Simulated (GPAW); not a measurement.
Runs of GPAW 26.7.0 on NdN. Symmetry: P-6m2, No. 187, hexagonal system. The conventional cell has a = 3.386 Å, b = 3.386 Å, c = 3.305 Å, α = 90.00°, β = 90.00°, γ = 120.00°. Around Nd (site symmetry -6m2) lie 6 N at 2.56 Å. N (site symmetry -6m2) has 6 Nd at 2.56 Å as nearest neighbours. The cell comes from a database or a generator and needn't be the stable form of this composition.

```tsv
spin	U	fixed moment (μB)	random start of the orbitals	symmetry	gap on the mesh (eV)	pressure (GPa)	moment (μB)
collinear, random start	Nd f U = 5 eV	-	yes	point_group=False	none	-3.4	3.01
collinear, random start	Nd f U = 5 eV	0.89	-	-	-	-5.3	0.89
collinear, ferromagnetic start	Nd f U = 10 eV	-	-	-	none	-1.7	3.01
collinear, ferromagnetic start	Nd f U = 5 eV	-	-	-	none	(b)	(a)
off	Nd f U = 5 eV	-	-	-	none	-6.3	-
```

Alike in all rows: task single point from a typed occupation; level PBE+U; potentials or basis GPAW PAW data sets (gpaw-data 1.2.1), pw; cell as given; k mesh 6 × 6 × 6; cutoff (eV) 600; smearing gaussian 0.05 eV.

Task: Fill in the values left out.

Result: (a) 3.00; (b) -3.9.

Caveats: the cutoff is short for stress and forces, so pressures can be off by a GPa or more; one-centre terms of the f shell are cut off; the magnetic or orbital state may not be the lowest (some runs); spin-orbit coupling is left out, which moves the levels of the heavy elements (some runs); the total moment is fixed, so each spin has its own Fermi level (some runs); U without spin polarisation on a metal has little footing (some runs).

A k mesh can miss the band edges, and the runs leave out spin-orbit coupling on Nd.

A gap of «none» marks a metal or a gap under the smearing width.

Time and hardware: 5 timed runs behind this (inputs of 2 atoms) needed 30 s to 7.2 min of wall time each (median 56 s), on one thread of Intel Xeon at 2.7 GHz. The hosts were shared with other jobs, which can slow a run.
